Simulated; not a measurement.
# W(110) / 1 layer Mo(110) / W(110): resistance against film thickness

Aim: what a thin film of another metal adds to the resistance, first W(110) / 1 layer Mo(110) / W(110).

Program: an electronic-structure code. Level of theory: plane-wave DFT, LDA, PAW files; ballistic transport by layer matching (Landauer), zero bias; PAW set soft_1. Results are calculated unless marked as measured.

## (1) Starting point

The cell holds 10 atoms: 9 W and 1 Mo. Cell: a = 2.741 Å, b = 2.741 Å, c = 22.341 Å, α = 90.0°, β = 90.0°, γ = 109.5°. It derives from W and Mo. Regions: lead, 9 atoms (9 W); films, 1 atom (1 Mo). The structure is stacked along c, and the current runs across the ab planes.

## (2) With 1 layer

The film is laid into the lead at the lead's in-plane lattice, and the cell closes on the lead's own image. The mesh across the current, 28×28, is finer than the density's, because channels open and close sharply across the zone. Energies from -1 to 1 eV in steps of 0.036 eV cover the slope of the Fermi function at 300 K, so the program can form a conductance.

Input file input.yaml:

```yaml
crystal:
  lattice:
    - [1.5824, -2.2378515411, 0.0]
    - [1.5824, 2.2378515411, 0.0]
    - [0.0, 0.0, 22.3409678841]
  atoms:
    - { symbol: W, position: [0.0, 0.0, 0.0500840329] }
    - { symbol: W, position: [0.5, 0.5, 0.1502520987] }
    - { symbol: W, position: [0.0, 0.0, 0.2504201645] }
    - { symbol: W, position: [0.5, 0.5, 0.3505882303] }
    - { symbol: Mo, position: [0.0, 0.0, 0.4499159671] }
    - { symbol: W, position: [0.5, 0.5, 0.5492437039] }
    - { symbol: W, position: [0.0, 0.0, 0.6494117697] }
    - { symbol: W, position: [0.5, 0.5, 0.7495798355] }
    - { symbol: W, position: [0.0, 0.0, 0.8497479013] }
    - { symbol: W, position: [0.5, 0.5, 0.9499159671] }
kpoints:
  mp_grid: { grid: [14, 14, 2] }
hamiltonian:
  xc: lda
  pseudopotentials: { kind: paw, paw: { folder: soft_1 }, xc_functional: pbe }
scf:
  occupations: { method: fermi_dirac, width: 0.1 }
output:
  transmission: { leads: [[0, 1]], kmesh: [28, 28], e_range: [-1.0, 1.0], de: 0.036 }
  write_potential: true
  write_density: true
  volumetric_format: npy
  elf: true
```

Started as:

```
$ dft run input.yaml --threads 4 --pin off --max-ram 8192MiB --backend cpu --events-out ev --progress --plain --runs-dir out
```

Numbers of over 12 decimals in the logs are rounded to 6 here.

Output:

```text
Engine: dft, x86_64-unknown-linux-gnu
Pseudopotentials: kind: paw
Pseudopotential: W, paw, valence charge 14, recommended cutoff 420 eV (normal), soft_1/W.paw
Pseudopotential: Mo, paw, valence charge 14, recommended cutoff 420 eV (normal), soft_1/Mo.paw
Functional definition: SPW92
  exchange = slater_x
  correlation = pw_c
Crystal: 10 atoms, lattice volume = 158.227 Å³
Basis set: ecut = 420 eV, 3153 PW (Γ)
Bands: 84, of which v1, the nominal top of the filled ones, is band 70 counted from 1 (69 counted from 0)
Symmetry: 8 space group operations
Space group: Cmmm (ITA 65), of the structure as read, at distance tolerance 5.4e-5 Å
k-points: 114 of 392
Non-local potential: W, projectors of the file, l = 0: 3, l = 1: 2, l = 2: 2, l = 3: 1
Non-local potential: Mo, projectors of the file, l = 0: 3, l = 1: 2, l = 2: 2, l = 3: 1
PAW form: soft (Blöchl's): semilocal exchange-correlation on the pseudo side does not see the compensation charge
PAW frozen core: W, regenerated for the run's functional, and the local potential with it (the file was generated under x = pbe(κ = 0.804, μ = 0.219515), c = pbe(β = 0.066725))
PAW frozen core: Mo, regenerated for the run's functional, and the local potential with it (the file was generated under x = pbe(κ = 0.804, μ = 0.219515), c = pbe(β = 0.066725))
PAW one-centre angular grid: W, 590 points (default); XC on 64 Gauss nodes
PAW one-centre angular grid: Mo, 590 points (default); XC on 64 Gauss nodes
Initial density: superposition of atomic densities (chi_scale 0.1, normalization cell, long waves of neutral atoms (reshape's long-wave potential 2.51 eV rms, cloud 3.16 Å wide))
Initial wavefunctions: pseudopotential atomic-orbital guess
Functional: x = slater, c = lda
SCF iter   1: F=—  HF=-96021.687745 eV  |F-HF|=—  |Δ(HF+E_count)|=         —  Δρ=6.69e-2  dr2=8.38e0  ethr=3.10e-3  ⟨swp⟩=4.4  Hψ=34173  notcnv=0
preconditioner: auto → Kerker (q_TF=auto, 2.673 Å⁻¹)  [metal: Δε(μ)=0.005 eV  Ē_g=5.378 eV  σ=0.100 eV  W_gap=0.01  n_scr=46 (ndim 8)  ℏωp=22.9 eV  f_vac=0.000  D(μ)=4.76/eV (n_scr^D=16)]
SCF iter   2: F=—  HF=-96019.895037 eV  |F-HF|=—  |Δ(HF+E_count)|=    1.79e0  Δρ=3.89e-2  dr2=3.38e0  ethr=3.10e-3  ⟨swp⟩=2.3  Hψ=15223  notcnv=0  defer=43
SCF iter   3: F=—  HF=-96019.009077 eV  |F-HF|=—  |Δ(HF+E_count)|=   8.86e-1  Δρ=3.30e-3  dr2=1.75e-1  ethr=2.41e-3  ⟨swp⟩=5.0  Hψ=52084  notcnv=0  defer=75
automatic band count: the SCF goes on with 98 bands, as 84 were too few: the levels above may hold too much charge
SCF iter   4: F=—  HF=-96019.005255 eV  |F-HF|=—  |Δ(HF+E_count)|=   3.82e-3  Δρ=5.97e-4  dr2=5.48e-3  ethr=1.25e-4  ⟨swp⟩=1.0  Hψ=12885  notcnv=0  defer=213
SCF iter   5: F=—  HF=-96019.004987 eV  |F-HF|=—  |Δ(HF+E_count)|=   2.68e-4  Δρ=1.69e-4  dr2=3.75e-4  ethr=3.92e-6  ⟨swp⟩=1.5  Hψ=10699  notcnv=0  defer=213
SCF iter   6: F=—  HF=-96019.004976 eV  |F-HF|=—  |Δ(HF+E_count)|=   1.13e-5  Δρ=3.58e-5  dr2=4.33e-6  ethr=2.68e-7  ⟨swp⟩=1.1  Hψ=10436  notcnv=0  defer=213
SCF iter   7: F=—  HF=-96019.004955 eV  |F-HF|=—  |Δ(HF+E_count)|=   2.03e-5  Δρ=6.18e-6  dr2=2.23e-7  ethr=3.09e-9  ⟨swp⟩=2.0  Hψ=13095  notcnv=0  defer=213
SCF iter   8: F=-96019.004955 eV  HF=-96019.004955 eV  |F-HF|=1.69e-8  |Δ(HF+E_count)|=   2.68e-8  Δρ=1.63e-6  dr2=1.83e-8  ethr=7.14e-11  ⟨swp⟩=6.4  Hψ=25169  notcnv=0
SCF 1 converged in 8 iterations: F = -96019.004955 eV  dr2 = 1.83e-8
  greatest PAW one-centre occupation: 0.999 electrons in one spin orbital (limit 2), on the W atom at site 5 (counted from 0), in its partial waves of l = 0
transmission: 741 of 7385 steps passed
transmission: 1479 of 7385 steps passed
[...]
transmission: 7385 of 7385 steps passed
SCF converged after 8 iterations
Free energy (F): -96019.004955 eV
Harris-Foulkes:  -96019.004955 eV  (|F-HF|=1.69e-8)
Internal energy: -96018.828945 eV  (E = F + TS)
E sigma→0 (E₀):  -96018.916950 eV
Entropy (-TS):   -0.176010 eV (-17.601 meV/atom)
Fermi energy:    21.991199 eV
--- Per-component energies (eV) ---
  E_band       = -857.374950
  E_kinetic    = 4222.025366
  E_local      = -5709.486417  (includes V_loc(G=0)·N_el)
  E_nonlocal   = -24.237400
  E_hartree    = 2314.790820
  E_xc         = -2568.884247
  E_vxc        = -2303.898377  (∫ρ·V_xc dr)
  E_paw        = -78020.783309  (= ΣΔE_a)
  E_vpaw       = -1671.362876  (= ΣTr[D̂ρ^β])
  E_aug_tail   = 0.001359  (compensation charges beyond the density's cutoff)
  E_ewald      = -16235.277177
  E_core_change = 3.022060  (= ΣΔE_core)
  E_smearing   = -0.176010  (= −TS)
  E_closure    = 0.000000  (closes the sum)
  Σ components = -96019.004955   (vs F -96019.004955, Δ=0.00e0)
--- Band table (eV; the first three rows and the last of 114) ---
  k-point 0: bands = [... 66 lower, 20.6797, 20.6803, 21.0855, 21.1608, 21.5987, 21.6839, 22.4071, 22.5193, ... 24 higher]
  k-point 1: bands = [... 66 lower, 20.7343, 20.8026, 20.8096, 20.8452, 21.6459, 21.7369, 22.3856, 22.5531, ... 24 higher]
  k-point 2: bands = [... 66 lower, 20.6082, 20.8648, 21.2644, 21.2937, 21.3522, 21.3602, 22.3604, 22.6693, ... 24 higher]
  k-point 113: bands = [... 66 lower, 22.1990, 22.3272, 22.4363, 22.4611, 23.6534, 23.7101, 23.7713, 23.7756, ... 24 higher]
--- Transmission ---
  basis      : 63 plane waves across, 35 finite elements along
  points     : 211, standing for a mesh of 28 x 28
  filling    : by the input's occupations and mesh, since the crystals that have channels conduct as metals do. If one of these is a semiconductor, that mesh has misplaced its level
  energies   : 56 from -1.000000 to 0.980000 eV about the Fermi level, 0.036000 eV apart; the leads are filled to 0.000000 eV, and channels, transmission and decay are at 0.008000 eV
  crystal 0  : W1, at the sites [0, 1], period 2.2379 Å, over 20.14 Å; its Hamiltonian steps by up to 1.0 meV
    offset         : up to 0.0000 Å between an atom of the period and one for which it stands
    filled         : 2.5 meV over the level at which it is neutral
    channels       : 8.698980e-1 a spin
    conductance    : 9.4274e14 S/m² at 300 K; may be off by some 0.0 % by where its bands' edges are placed, 8.7 % from the k-mesh, 0.2 % from the distance to neutral
    slowest decay  : 0.0387 /Å at (0.5000, 0.2500)
  junction   : crystal 0 to crystal 0, -0.70 to 19.41 Å
    transmission   : 8.164600e-1 a spin
    conductance    : 8.8574e14 S/m² at 300 K (9.0966e14 on every other point, 8.8501e14 on every other energy)
    error estimate : 0.1 % from the energy spacing and 0.0 % from band edges of the leads and from resonances (wavevectors taken as independent; lower de), 7.9 % from the k-mesh, 0.3 % from the steps of its leads' Hamiltonians or their offsets (lay more layers), 0.2 % from the distance to neutral
    resistance     : 6.8238e-5 Ω µm² beyond half of each lead's own
```

Elapsed: 2 min, on 4 threads of Intel Xeon 6975P-C (Granite Rapids), shared host; peak memory 1.6 GiB; 7.2 min of CPU time.

This step gave:

```
free energy                                                                : -96019.0050 eV
energy at zero smearing                                                    : -96018.9170 eV
Fermi energy                                                               : 21.99 eV
cell area                                                                  : 7.082 Å²
step of the lead's potential                                               : 1 meV
ballistic conductance of the lead                                          : 9.43e14 S/m²
estimated errors of the lead's conductance                                 : 0, 8.7, 0.2 % (band edges, k-mesh, distance from neutral)
lead conductance per cell                                                  : 0.8617 G₀
conductance of the junction                                                : 8.86e14 S/m²
junction conductance per cell                                              : 0.8096 G₀
estimated errors of the junction's conductance                             : 0.1, 0, 7.9, 0.3, 0.2 % (energy step, band edges, k-mesh, leads' steps, distance from neutral)
area resistance that the stack adds (contact term taken off, spin by spin) : 0.06824 fΩ m²
```

Per spin. The transmission, zone mean by energy, zero at the Fermi level:

```csv
energy (eV),"transmission, zone mean"
-1.000,0.825
-0.964,0.828
-0.892,0.826
-0.856,0.828
-0.784,0.820
-0.748,0.782
-0.676,0.757
-0.640,0.744
-0.568,0.735
-0.532,0.761
-0.460,0.771
-0.424,0.762
-0.352,0.727
-0.316,0.708
-0.244,0.711
-0.208,0.710
-0.136,0.740
-0.100,0.762
-0.028,0.785
0.008,0.816
0.080,0.875
0.116,0.937
0.188,1.01
0.224,1.03
0.296,1.02
0.332,1.06
0.404,1.10
0.440,1.16
0.512,1.26
0.548,1.29
0.620,1.28
0.656,1.28
0.728,1.30
0.764,1.30
0.836,1.36
0.872,1.40
0.944,1.43
0.980,1.46
```

Per spin. The open channels, zone mean, lead by energy, zero at the Fermi level:

energy (eV), open channels, zone mean, lead and a bar from the least value:
```
   -1.000       0.87 ####
   -0.964       0.88 ####
   -0.892       0.89 #####
   -0.856       0.89 ####
   -0.784       0.89 #####
   -0.748       0.85 ###
   -0.676       0.81 ##
   -0.640       0.79 #
   -0.568       0.77 #
   -0.532       0.80 ##
   -0.460       0.81 ##
   -0.424       0.80 ##
   -0.352       0.78 #
   -0.316       0.76 
   -0.244       0.77 #
   -0.208       0.78 #
   -0.136       0.79 #
   -0.100       0.80 #
   -0.028       0.83 ###
    0.008       0.87 ####
    0.080       0.94 ######
    0.116       1.03 ##########
    0.188       1.10 ############
    0.224       1.12 #############
    0.296       1.08 ###########
    0.332       1.15 ##############
    0.404       1.19 ###############
    0.440       1.24 #################
    0.512       1.36 #####################
    0.548       1.38 ######################
    0.620       1.35 #####################
    0.656       1.36 #####################
    0.728       1.39 ######################
    0.764       1.42 #######################
    0.836       1.47 #########################
    0.872       1.54 ###########################
    0.944       1.57 #############################
    0.980       1.61 ##############################
```

Transmission over k1 and k2. At 0.0080 eV from the Fermi level.

Ten even steps from '0' (0.00) to '9' (3.45), each cell a mean:
```
5952225020000355500020222245
4432225000000022200000222224
2222222000000000000000222222
2333266440000000012222222222
2333076555100000022222222222
2100055565520000022222220001
1000015568772222244222220001
0000000458872222235522220000
1000000036622333222411100011
5200000002224555422200000045
5530000002225555522200000045
5550000002224555422200000003
2220001113222444225520000000
0000022225422222268853000000
0000022223542222278955400000
3200022222220000035565550002
1111122222220000002555660222
2222222222210000000155772333
2222222000000000000000232222
3322222000001110000000522233
5542222020005552000010522258
9552222040004555300040322256
```
Columns: k1 (b1) from -0.5 to 0.464; rows upwards: k2 (b2) from -0.5 to 0.464.

Open channels over k1 and k2. At 0.0080 eV from the Fermi level.

Ten even steps from '0' (0.00) to '9' (3.71), each cell a mean:
```
5952225040000455500040222245
4442225000000033300000222224
2222223000000000000000222222
2222277440000000022222222222
1333177555100000022222221111
2200055565520000022222220002
1100015569771111144222220001
0000000458872222224522220000
1000000036622333222411110011
5300000002224555422200000055
5540000002225555522200000055
5550000002224555422200000004
3330011113222444224420000000
0000022225422222268853000000
0000022223542222277955400000
3300022222220000035575550003
1111122222220000002555661222
2222222222220000000155882333
2222222000000000000000332222
3322222000001110000000522233
5542222030005553000030522258
9552222050005555400050322256
```
Columns: k1 (b1) from -0.5 to 0.464; rows upwards: k2 (b2) from -0.5 to 0.464.

Electrostatic potential energy in the ca plane at fractional y = 0.000, with atoms of W and Mo within 0.2 Å of it. With pseudopotentials it is smooth inside the atoms' cores, unlike the true potential.

Ten even steps from '0' (-28 eV) to '9' (23 eV), each cell a mean:
```
00158999998300038999998400017999999610015999
21379999999521259999999720148999999841137999
66799999999866689999999976689999999976679999
88999999999998999999999999999999999998899999
77899999999987899999999988899999999987789999
33589999999743479999999842369999999863358999
00159999998410148999999500027999999620026999
01048999997201027999998300006999999510115899
```
Columns run along c (16.0 Å, from fractional 0.04 to 0.76 of the cell; values clipped at the 3rd and 97th percentile), rows up along a (2.7 Å). Atoms in or near the plane, at fractional coordinates: W at (0.05, 0.00), W at (0.25, 0.00), Mo at (0.45, 0.00), W at (0.65, 0.00).

ELF in the ca plane at fractional y = 0.000, with atoms of W and Mo within 0.2 Å of it. It is the smooth field of the valence electrons, not physical close to the nuclei.

Ten even steps from '0' (0.17) to '9' (0.69), each cell a mean:
```
65942543441684861443441498982343353386593254
89613432342279722432342169841343344148951343
34224433354124214533344124312543345213412443
33356433456433346543355422235543345533335543
22235433455222225533345212214543345422223543
67413432352157512532343147621443344127731443
88832533441598851443342389961343353278882353
31852544541860671454441595792354453392194254
```
Columns run along c (16.0 Å, from fractional 0.04 to 0.76 of the cell), rows up along a (2.7 Å). Atoms in or near the plane, at fractional coordinates: W at (0.05, 0.00), W at (0.25, 0.00), Mo at (0.45, 0.00), W at (0.65, 0.00).

Valence density in the ca plane at fractional y = 0.000, with atoms of W and Mo within 0.2 Å of it. It is the smooth field of the valence electrons, not physical close to the nuclei.

Ten even steps from '0' (0.3 e/Å³) to '9' (7.0 e/Å³), each cell a mean:
```
77510000000267620000000159830000000047751000
44200000000034300000000024410000000014420000
01000000000001000000000001000000000000100000
00000000000000000000000000000000000000000000
00000000000000000000000000000000000000000000
22100000000012100000000012200000000012210000
66410000000157510000000147620000000036630000
77610000000377730000000279940000000157761000
```
Columns run along c (16.0 Å, from fractional 0.04 to 0.76 of the cell), rows up along a (2.7 Å). Atoms in or near the plane, at fractional coordinates: W at (0.05, 0.00), W at (0.25, 0.00), Mo at (0.45, 0.00), W at (0.65, 0.00).

The lead's potential steps by 1 meV from period to period, small in itself. The program estimates the junction's conductance to 7.9 % from the k-mesh, 0.2 % from the leads' distance from neutral and 0.3 % from their steps.

By hand: 1/G − 1/G_lead = 1/0.8857 − 1/0.9427 = 0.0683 fΩ m² with G in 10¹⁵ S/m².

## (3) With 3 layers, k-mesh 14×14×1, film layers 3

The stack now holds 3 film layers; the k-mesh follows the cell, and the energies span -0.27 to 0.27 eV.

System of this step: W(110) / 3 layers Mo(110) / W(110). The cell holds 12 atoms: 9 W and 3 Mo. Cell: a = 2.741 Å, b = 2.741 Å, c = 26.742 Å, α = 90.0°, β = 90.0°, γ = 109.5°. It derives from W and Mo. Regions: lead, 9 atoms (9 W); films, 3 atoms (3 Mo). The structure is stacked along c, and the current runs across the ab planes.

Input file input.yaml:

```yaml
crystal:
  lattice:
    - [1.5824, -2.2378515411, 0.0]
    - [1.5824, 2.2378515411, 0.0]
    - [0.0, 0.0, 26.7415759124]
  atoms:
    - { symbol: W, position: [0.0, 0.0, 0.0418421777] }
    - { symbol: W, position: [0.5, 0.5, 0.125526533] }
    - { symbol: W, position: [0.0, 0.0, 0.2092108884] }
    - { symbol: W, position: [0.5, 0.5, 0.2928952437] }
    - { symbol: Mo, position: [0.0, 0.0, 0.375877555] }
    - { symbol: Mo, position: [0.5, 0.5, 0.4581578223] }
    - { symbol: Mo, position: [0.0, 0.0, 0.5404380896] }
    - { symbol: W, position: [0.5, 0.5, 0.623420401] }
    - { symbol: W, position: [0.0, 0.0, 0.7071047563] }
    - { symbol: W, position: [0.5, 0.5, 0.7907891116] }
    - { symbol: W, position: [0.0, 0.0, 0.874473467] }
    - { symbol: W, position: [0.5, 0.5, 0.9581578223] }
kpoints:
  mp_grid: { grid: [14, 14, 1] }
hamiltonian:
  xc: lda
  pseudopotentials: { kind: paw, paw: { folder: soft_1 }, xc_functional: pbe }
scf:
  occupations: { method: fermi_dirac, width: 0.1 }
output:
  transmission:
    leads: [[0, 1]]
    kmesh: [28, 28]
    e_range: [-0.27, 0.27]
    de: 0.036
  write_potential: true
  write_density: true
  volumetric_format: npy
```

Output:

```text
[...]
Crystal: 12 atoms, lattice volume = 189.393 Å³
Basis set: ecut = 420 eV, 3767 PW (Γ)
Bands: 101, of which v1, the nominal top of the filled ones, is band 84 counted from 1 (83 counted from 0)
Symmetry: 8 space group operations
[...]
k-points: 57 of 196
[...]
--- Transmission ---
  basis      : 63 plane waves across, 37 finite elements along
  points     : 211, standing for a mesh of 28 x 28
[...]
filled         : 3.2 meV over the level at which it is neutral
    channels       : 8.698980e-1 a spin
[...]
slowest decay  : 0.0342 /Å at (0.5000, 0.2500)
  junction   : crystal 0 to crystal 0, -0.70 to 23.81 Å
    transmission   : 7.724548e-1 a spin
[...]
resistance     : 1.3905e-4 Ω µm² beyond half of each lead's own
[key lines of the parts left out:]
SCF converged after 9 iterations
Free energy (F): -105704.761134 eV
Fermi energy:    21.808623 eV
```

The job ended after 48 s (4 threads; peak memory 1.3 GiB).

Numbers from this step:

```yaml
free_energy: -105704.7611 eV
energy_at_zero_smearing: -105704.6512 eV
fermi_energy: 21.81 eV
step_of_the_lead_s_potential: 0.8 meV
estimated_errors_of_the_lead_s_conductance: 0, 8.7, 0.3 % (band edges, k-mesh, distance from neutral)
lead_conductance_per_cell: 0.8624 G₀
conductance_of_the_junction: 8.34e14 S/m²
junction_conductance_per_cell: 0.7623 G₀
estimated_errors_of_the_junction_s_conductance: 0.1, 0, 6.9, 0.6, 0.2 % (energy step, band edges, k-mesh, leads' steps, distance from neutral)
area_resistance_that_the_stack_adds_contact_term_taken_off_spin_by_spin: 0.1390 fΩ m²
```

Per spin. Table of transmission, zone mean by energy, zero at the Fermi level:

```csv
energy (eV),"transmission, zone mean"
-0.270,0.653
-0.234,0.663
-0.198,0.663
-0.162,0.684
-0.126,0.709
-0.090,0.725
-0.054,0.731
-0.018,0.748
0.018,0.772
0.054,0.790
0.090,0.823
0.126,0.887
0.162,0.918
0.198,0.945
0.234,0.962
0.270,0.980
```

The conductance of the junction is 8.3e14 S/m², 5.8 % under the 8.9e14 S/m² of the last finished run, within the error estimates, leads' steps apart, of 7.9 and 6.9 %.

(Part 1 of 2 ends here.)

[Logs are printed without paths, hosts, clocks, repeated set-up lines and the standing remarks that a program may print on its own settings, such as how far it seeks lower states.]

[Hosts, paths, dates, database ids (printed as entryN), source tags and the programs' standing remarks are cut or masked in the printed files.]
